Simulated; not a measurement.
Charge transition levels of a N vacancy in wurtzite BN

Supercell of 95 atoms (a = 7.623 Å, b = 8.802 Å, c = 8.407 Å, α = 90.00°, β = 90.00°, γ = 90.00°), the single k point (¼, ¼, ¼) without its symmetry partners, the program with PAW and plane waves, without spin–orbit coupling. Each charge state was relaxed with PBEsol; other functionals are single points on PBEsol atoms; where several starts ran, each row takes the lowest. The valence top and gap of the host come from its small cell on a dense mesh, with the band extrema sought between the mesh points, lined up by the mean potential. Energies hold the monopole and alignment terms (assumed dielectric constant 7) and put the Fermi level at the host's valence top.

PBEsol (host gap 4.96 eV):

```csv
charge,energy less that of q = +3 (eV),moment (μB),nearest atoms to the placed atom or the middle of the vacant sites (Å)
+3,0.000,0 (no spin),"B 1.91, B 1.91, B 1.92, B 1.98"
+2,-0.557,1.0,"B 1.78, B 1.78, B 1.79, B 1.84"
+1,-1.023,0 (no spin),"B 1.64, B 1.64, B 1.64, B 1.67"
0,2.386,1.0,"B 1.52, B 1.57, B 1.58, B 1.63"
−1,6.053,0 (no spin),"B 1.18, B 1.55, B 1.56, B 1.57"
```

Problem. Where do the PBEsol transition levels lie? A level (q/q′) is [E(q′) − E(q)]/(q − q′).

Solution. Among the charges computed, from the valence top: (+3/+2) at -0.56 eV, below the gap; (+2/+1) at -0.47 eV, below the gap; (+1/0) at 3.41 eV; (0/−1) at 3.67 eV.

HSE06 (host gap 6.52 eV):

```csv
charge,energy less that of q = +3 (eV),moment (μB),nearest atoms to the placed atom or the middle of the vacant sites (Å)
+3,0.000,0 (no spin),"B 1.91, B 1.91, B 1.92, B 1.98"
+2,0.340,1.0,"B 1.78, B 1.78, B 1.79, B 1.84"
+1,0.809,0 (no spin),"B 1.64, B 1.64, B 1.64, B 1.67"
0,5.156,1.0,"B 1.52, B 1.57, B 1.58, B 1.63"
−1,9.737,0 (no spin),"B 1.18, B 1.55, B 1.56, B 1.57"
```

Problem. Where do the HSE06 transition levels lie? A level (q/q′) is [E(q′) − E(q)]/(q − q′).

Solution. Among the charges computed, from the valence top: (+3/+2) at 0.34 eV; (+2/+1) at 0.47 eV; (+1/0) at 4.35 eV; (0/−1) at 4.58 eV.

Problem. By HSE06 the formation energies against the elements at the valence top are 3.12 eV (q = +3), 3.47 eV (q = +2), 3.93 eV (q = +1), 8.28 eV (q = 0), 12.85 eV (q = −1). Which of these states is stable with the Fermi level 1.63 eV above the valence top?

Solution. E(q) + q·E_F gives 8.01 eV (q = +3), 6.73 eV (q = +2), 5.56 eV (q = +1), 8.28 eV (q = 0), 11.22 eV (q = −1), so q = +1.

A level within a few tenths of an eV of an edge may be shallow, or near the edge only because that functional's gap is too small. A cell of this size at one k point can't place a shallow carrier.

Each state relaxed from few starts and may have missed a lower structure; the structure can change with the charge, also beyond the atoms listed.

The alignment term reaches 1.11 eV here, and the levels are uncertain by a good part of that.

A level outside the gap means that one of its two charge states isn't stable for a Fermi level in the gap, in this cell.

The vacancy acts as a deep donor: among the charges computed, +1 holds over most of the gap, and both functionals put (+1/0) in its upper part, well away from the conduction band. It should therefore trap holes and compensate acceptors rather than supply free electrons. The wide separation between (+2/+1) and (+1/0) reflects the boron dangling bonds, whose symmetric, bonding-like combination is full at +1, so that the next electron must enter a higher, t2-derived state. Filling these orbitals strengthens boron–boron attraction and weakens the repulsion between the exposed cations, which explains the inward movement with each added electron. The single boron at 1.18 Å from the vacancy centre in the −1 state suggests a Jahn–Teller-like distortion. All four levels rise by similar amounts in HSE06, probably because exact exchange lowers the valence top, and whether +2 and +3 occur in p-type material depends on this shift. The −1 state listed has no spin; a triplet is plausible for two electrons in t2-derived orbitals, and the document doesn't say whether one was tried. If a triplet lay lower, it would lower (0/−1).

Wall time of the runs, where recorded: PBEsol single point (4 runs, 4 to 96 atoms), 0.7 to 3.6 s each on 7 to 8 threads, plus one NVIDIA GB300 GPU for 3 of the runs; PBEsol relaxation (5 runs, 95 atoms), 3.7 to 13 s each on one NVIDIA GB200 GPU, with 8 threads; HSE06 single point (9 runs, 4 to 96 atoms), 9.9 s to 12 min each on 7 to 8 threads, plus one NVIDIA GB200 or GB300 GPU for 8 of the runs. They ran on 7 to 8 threads of Arm Neoverse V2, plus one NVIDIA GB200 or GB300 GPU for 16 of the runs. Launch command of the longest: `dft run in.yaml --threads 8 --pin off --max-ram 118750MiB --runs-dir r --events-out ev --progress --plain --backend cuda --devices 0,`. Each time covers all that its run computed. The machines were shared, so the times are rough. The program was a development build.
